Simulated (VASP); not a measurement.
A run of VASP 6.6.1:

INCAR

```
SYSTEM = B49N50
PREC = Accurate
ENCUT = 420
EDIFF = 1E-7
ISMEAR = 0
SIGMA = 0.01
LREAL = .False.
LASPH = .True.
NELM = 100
ALGO = Normal
ISIF = 2
LWAVE = .False.
LCHARG = .False.
ISPIN = 2
MAGMOM = 0.66 0 0.66 0 0 0 0 0 0 0 0 0 0 0 0 0 0 0 0 0 0 0 0 0 0 0 0 0 0 0 0 0 0 0 0 0 0 0 0 0 0.66 0 0 0 0 0 0 0 0 0 0 0 0 0 0 0 0 0 0 0 0 0 0 0 0 0 0 0 0 0 0 0 0 0 0 0 0 0 0 0 0 0 0 0 0 0 0 0 0 0 0 0 0 0 0 0 0 0 0
LORBIT = 11
NUPDOWN = 2
GGA = PE
LHYPERFINE = .True.
NELECT = 398
ISYM = 0
NCORE = 4
LDMATRIX = .True.
NGYROMAG = 3.0777 13.663
LEFG = .True.
QUAD_EFG = 20.44 0
```

The input KPOINTS:

```
Automatic mesh
0
Gamma
  1 1 1
  0 0 0
```

File POSCAR:

```
B49N50                                  
1.0
   12.5600000000      0.0000000000      0.0000000000
   -6.2800000000     10.8772790715      0.0000000000
    0.0000000000      0.0000000000      6.6600000000
  N               B             
    50    49
Direct
     0.1369889665495937    0.0630156953348780    0.2500000065395033
     0.0666660167154859    0.1333320092569910    0.7499999966449638
     0.1369885148411720    0.2739769678234342    0.2500000084311702
     0.0665782548111297    0.3333291936653703    0.7499999977669011
     0.1335601453116420    0.4674986045027179    0.2500000012494949
     0.0666018562459613    0.5333107422024254    0.7500000003596869
[... 91 lines left out ...]
     0.8682780957193936    0.9346158452158757    0.2500000024483043
     0.9334776456578673    0.8669552514353606    0.7499999960661241
```

Potentials or basis: VASP PAW PBE potentials, release 64 (N, B).

Launch:

```console
$ cat potpaw_PBE.64/N/POTCAR potpaw_PBE.64/B/POTCAR > POTCAR
$ mpirun -np 8 vasp_std > vasp.out
```

Hardware: 8 MPI ranks on Intel(R) Xeon(R) Platinum 8488C (Sapphire Rapids), on a shared host.

Task: Estimate the wall time of this run.

Result: Run time: 5.5 min on 8 MPI ranks on Intel(R) Xeon(R) Platinum 8488C (Sapphire Rapids), with other jobs on the host, peak memory 0.27 GiB a rank. Counts: scf iterations 18, k points 1.
